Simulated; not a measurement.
Input

```yaml
crystal:
  lattice:
    - [2.8087473009, 0.0, 0.0]
    - [-1.4043736505, 2.4324465154, 0.0]
    - [0.0, 0.0, 4.6961303436]
  atoms:
    - { symbol: Pd, position: [0.3333333333, 0.6666666667, 0.25], spin: 0.329 }
    - { symbol: Pd, position: [0.6666666667, 0.3333333333, 0.75], spin: 0.329 }
hamiltonian:
  xc: pbe
  pseudopotentials:
    kind: paw
    paw:
      Pd: "pseudopotentials/Pd.paw"
basis:
  ecutwfc: 420
  fft_grid_basis: typed
kpoints:
  mp_grid: { grid: [15, 15, 8], shift: [0, 0, 0] }
magnetization:
  spin_polarized: true
scf:
  occupations: { method: fermi_dirac, width: 0.05 }
  lower_state_search: "off"
output:
  stress: true
  write_density: true
  write_potential: true
  elf: true
  volumetric_format: npy
```

and its output:

```
Engine: dft, x86_64-unknown-linux-gnu
Pseudopotentials: kind: paw
Pseudopotential: Pd, paw, valence charge 18, recommended cutoff 420 eV (normal) 
Functional definition: PBE
  parameter kappa = 0.804
  parameter beta = 0.06672455060314922
  exchange = pbe_x(kappa = kappa, mu = beta*pi^2/3)
  correlation = pbe_c(beta = beta)
Crystal: 2 atoms, lattice volume = 32.085 Å³
Basis set: ecut = 420 eV, 627 PW (Γ)
Bands: 23, of which v1, the nominal top of the filled ones, is band 18 counted from 1 (17 counted from 0)
Symmetry: 24 space group operations
Space group: P63/mmc (ITA 194), of the structure as read, at distance tolerance 3.2e-5 Å
Magnetic group: BNS 194.263 (UNI 1493), of the structure as read, at distance tolerance 3.2e-5 Å
k-points: 135 of 1800
Non-local potential: Pd, projectors of the file, l = 0: 2, l = 1: 2, l = 2: 2, l = 3: 1
PAW form: soft (Blöchl's): semilocal exchange-correlation on the pseudo side does not see the compensation charge
PAW one-centre angular grid: Pd, 590 points (default); XC on 64 Gauss nodes
Initial density: superposition of atomic densities (chi_scale 0.1, normalization cell)
Starting moments: Σ|m| = 0.658 μB on 2 of 2 sites
Initial wavefunctions: pseudopotential atomic-orbital guess
Functional: x = pbe(κ = 0.804, μ = 0.2195149727645171), c = pbe(β = 0.06672455060314922)
SCF iter   1: F=—  HF=-13947.525221 eV  |F-HF|=—  |Δ(HF+E_count)|=         —  Δρ=7.70e-2 (↑7.70e-2 ↓7.24e-2)  dr2=7.49e0  dr2_m=6.34e-3  M=0.552 μB ∫|m|=0.561 μB  β_m=0.30  ethr=3.10e-3  ⟨swp⟩=5.2  Hψ=26162  notcnv=0
spin=Collinear: Kerker preconditioning applied to the charge; magnetization (m = ρ↑ − ρ↓) channel mixes plain (no charge-response kernel on spin).
SCF iter   2: F=—  HF=-13946.223054 eV  |F-HF|=—  |Δ(HF+E_count)|=    1.30e0  Δρ=4.27e-2 (↑4.27e-2 ↓4.22e-2)  dr2=2.44e0  dr2_m=2.15e-3  M=0.570 μB ∫|m|=0.586 μB  β_m=0.30  ethr=3.10e-3  ⟨swp⟩=2.4  Hψ=12608  notcnv=0  defer=84
SCF iter   3: F=—  HF=-13945.630820 eV  |F-HF|=—  |Δ(HF+E_count)|=   5.92e-1  Δρ=1.56e-2 (↑1.33e-2 ↓1.56e-2)  dr2=1.11e-1  dr2_m=1.04e-3  M=0.591 μB ∫|m|=0.612 μB  β_m=1.00  ethr=3.10e-3  ⟨swp⟩=2.1  Hψ=10216  notcnv=0  defer=84
SCF iter   4: F=—  HF=-13945.634628 eV  |F-HF|=—  |Δ(HF+E_count)|=   3.81e-3  Δρ=2.82e-3 (↑2.18e-3 ↓2.82e-3)  dr2=4.56e-3  dr2_m=3.70e-4  M=0.614 μB ∫|m|=0.646 μB  β_m=1.00  ethr=3.08e-4  ⟨swp⟩=2.0  Hψ=13925  notcnv=0  defer=118
SCF iter   5: F=—  HF=-13945.635592 eV  |F-HF|=—  |Δ(HF+E_count)|=   9.64e-4  Δρ=2.07e-3 (↑2.07e-3 ↓1.82e-3)  dr2=1.43e-3  dr2_m=1.98e-4  M=0.634 μB ∫|m|=0.670 μB  β_m=1.00  ethr=1.27e-5  ⟨swp⟩=2.2  Hψ=8434  notcnv=0  defer=118
SCF iter   6: F=—  HF=-13945.636315 eV  |F-HF|=—  |Δ(HF+E_count)|=   7.23e-4  Δρ=7.55e-4 (↑5.61e-4 ↓7.55e-4)  dr2=6.80e-5  dr2_m=1.00e-4  M=0.648 μB ∫|m|=0.687 μB  β_m=1.00  ethr=3.96e-6  ⟨swp⟩=2.0  Hψ=10129  notcnv=0  defer=118
SCF iter   7: F=—  HF=-13945.636457 eV  |F-HF|=—  |Δ(HF+E_count)|=   1.41e-4  Δρ=5.65e-4 (↑4.49e-4 ↓5.65e-4)  dr2=3.50e-5  dr2_m=5.72e-5  M=0.660 μB ∫|m|=0.699 μB  β_m=1.00  ethr=1.89e-7  ⟨swp⟩=1.6  Hψ=7186  notcnv=0  defer=118
SCF iter   8: F=—  HF=-13945.636565 eV  |F-HF|=—  |Δ(HF+E_count)|=   1.08e-4  Δρ=3.71e-4 (↑3.71e-4 ↓3.56e-4)  dr2=2.42e-6  dr2_m=3.73e-5  M=0.669 μB ∫|m|=0.710 μB  β_m=0.30  ethr=9.71e-8  ⟨swp⟩=2.5  Hψ=11179  notcnv=0  defer=118
Mixer restart at iter 8: flushing history
spin-set hold released at iteration 8 (site moments contracting): the magnetisation degrees of freedom join the quasi-Newton model from the next iteration; the mixer history was flushed
SCF iter   9: F=—  HF=-13945.636694 eV  |F-HF|=—  |Δ(HF+E_count)|=   1.29e-4  Δρ=4.45e-4 (↑4.45e-4 ↓4.20e-4)  dr2=1.70e-6  dr2_m=5.41e-5  M=0.673 μB ∫|m|=0.715 μB  β_m=0.46  ethr=6.72e-9  ⟨swp⟩=2.0  Hψ=10837  notcnv=0  defer=118
SCF iter  10: F=—  HF=-13945.636878 eV  |F-HF|=—  |Δ(HF+E_count)|=   1.84e-4  Δρ=4.48e-4 (↑4.48e-4 ↓4.48e-4)  dr2=3.07e-7  dr2_m=5.87e-5  M=0.689 μB ∫|m|=0.732 μB  β_m=0.50  ethr=4.71e-9  ⟨swp⟩=2.1  Hψ=11135  notcnv=0  defer=118
SCF iter  11: F=—  HF=-13945.636931 eV  |F-HF|=—  |Δ(HF+E_count)|=   5.29e-5  Δρ=1.60e-4 (↑1.60e-4 ↓1.35e-4)  dr2=2.44e-7  dr2_m=6.29e-6  M=0.704 μB ∫|m|=0.750 μB  β_m=0.68  ethr=2.78e-10  ⟨swp⟩=11.3  Hψ=45012  notcnv=0
SCF iter  12: F=—  HF=-13945.636942 eV  |F-HF|=—  |Δ(HF+E_count)|=   1.10e-5  Δρ=2.89e-5 (↑2.89e-5 ↓2.12e-5)  dr2=6.38e-8  dr2_m=1.72e-7  M=0.714 μB ∫|m|=0.762 μB  β_m=0.68  ethr=2.78e-10  ⟨swp⟩=5.7  Hψ=38631  notcnv=0
iter 13 did not close the SCF: its close was put off for a magnetic moment that had not settled (scf_convergence_deferred on its scf_iter line)
SCF iter  13: F=-13945.636942 eV  HF=-13945.636942 eV  |F-HF|=6.70e-9  |Δ(HF+E_count)|=   1.46e-7  Δρ=5.06e-6 (↑3.79e-6 ↓5.06e-6)  dr2=9.86e-9  dr2_m=2.59e-9  M=0.713 μB ∫|m|=0.761 μB  β_m=0.84  ethr=1.77e-10  ⟨swp⟩=6.5  Hψ=30776  notcnv=0
iter 14 did not close the SCF: its close was put off for a magnetic moment that had not settled (scf_convergence_deferred on its scf_iter line)
SCF iter  14: F=-13945.636942 eV  HF=-13945.636942 eV  |F-HF|=3.11e-10  |Δ(HF+E_count)|=   7.51e-9  Δρ=2.20e-6 (↑2.20e-6 ↓2.00e-6)  dr2=3.71e-10  dr2_m=1.20e-9  M=0.713 μB ∫|m|=0.761 μB  β_m=0.92  ethr=2.74e-11  ⟨swp⟩=4.0  Hψ=30290  notcnv=0
SCF iter  15: F=-13945.636942 eV  HF=-13945.636942 eV  |F-HF|=3.64e-12  |Δ(HF+E_count)|=  9.35e-10  Δρ=2.93e-7 (↑2.24e-7 ↓2.93e-7)  dr2=3.49e-11  dr2_m=1.27e-11  M=0.713 μB ∫|m|=0.761 μB  ethr=1.03e-12  ⟨swp⟩=3.5  Hψ=26536  notcnv=0
SCF 1 converged in 15 iterations: F = -13945.636942 eV  dr2 = 3.49e-11
SCF converged after 15 iterations
Magnetization: 0.7133 μB (18.3567 up, 17.6433 down)
Absolute magnetization: 0.7607 μB (∫|ρ↑−ρ↓|, with the PAW one-centre terms)
Spin contamination: 0.0021 ħ² per cell (⟨S²⟩ above its minimum at these occupations)
Per-site moments (μB) at R_I (Å): [(0.3671195058164913, 1.1586082616235425), (0.3671195058164914, 1.1586082616235425)]
Free energy (F): -13945.636942 eV
Harris-Foulkes:  -13945.636942 eV  (|F-HF|=3.64e-12)
Internal energy: -13945.603210 eV  (E = F + TS)
E sigma→0 (E₀):  -13945.620076 eV
Entropy (-TS):   -0.033732 eV (-16.866 meV/atom)
Fermi energy:    17.707718 eV
--- Per-component energies (eV) ---
  E_band       = -339.051892
  E_kinetic    = 1024.593514
  E_local      = -3734.081046  (includes V_loc(G=0)·N_el)
  E_nonlocal   = 434.897360
  E_hartree    = 1507.920505
  E_xc         = -336.008590
  E_vxc        = -421.402883  (∫ρ·V_xc dr)
  E_paw        = -7500.559063  (= ΣΔE_a)
  E_vpaw       = -658.900082  (= ΣTr[D̂ρ^β])
  E_aug_tail   = 0.000382  (compensation charges beyond the density's cutoff)
  E_ewald      = -5342.366273
  E_smearing   = -0.033732  (= −TS)
  E_closure    = 0.000000  (closes the sum)
  Σ components = -13945.636942   (vs F -13945.636942, Δ=0.00e0)
--- Stress (GPa, compression-positive) ---
       -5.617279      -0.000000       0.000000
       -0.000000      -5.617279       0.000000
        0.000000       0.000000      -6.142332
  P = ⅓ Tr σ = -5.7923 GPa (-57.923 kbar)
--- Band table (eV; the first three rows and the last of 270) ---
  k-point 0 ↑: bands = ["-66.3299", "-66.2972", "-32.1407", "-31.9461", "-31.9461", "-31.9081", "-31.9081", "-31.8602", "11.1391", "12.8845", "14.9340", "15.1527", "15.1527", "15.4518", "15.4518", "16.1065", "16.1065", "17.3369", "17.3369", "18.6760", "23.9257", "34.6056", "35.9888"]
  k-point 1 ↑: bands = ["-66.3287", "-66.2984", "-32.1301", "-31.9446", "-31.9446", "-31.9095", "-31.9095", "-31.8711", "11.2661", "12.9048", "14.9033", "15.1254", "15.1254", "15.4155", "15.4155", "16.1950", "16.1950", "17.3199", "17.3199", "18.0649", "24.7382", "34.3438", "36.1075"]
  k-point 2 ↑: bands = ["-66.3251", "-66.3020", "-32.1001", "-31.9405", "-31.9405", "-31.9136", "-31.9136", "-31.9019", "11.6289", "12.9431", "14.8348", "15.0821", "15.0821", "15.3228", "15.3228", "16.4118", "16.4118", "16.8692", "17.2575", "17.2575", "26.5458", "33.8181", "35.8431"]
  k-point 134 ↓: bands = ["-65.9852", "-65.9852", "-31.8301", "-31.8301", "-31.7904", "-31.7904", "-31.6357", "-31.6357", "14.2037", "14.2037", "14.5941", "14.5941", "15.3339", "15.3339", "16.2133", "16.2133", "17.6743", "17.6743", "24.3915", "24.3915", "26.0526", "26.0526", "26.5210"]
```

Launched by

```sh
dft run input.yaml --threads 1 --pin off --max-ram 3584MiB --backend cpu --events-out ev --progress --plain --runs-dir out
```

On 1 thread of Intel(R) Xeon(R) Platinum 8259CL CPU @ 2.50GHz (Skylake/Cascade Lake) (shared host) this took about 41 s of wall time and 34 s of CPU time.
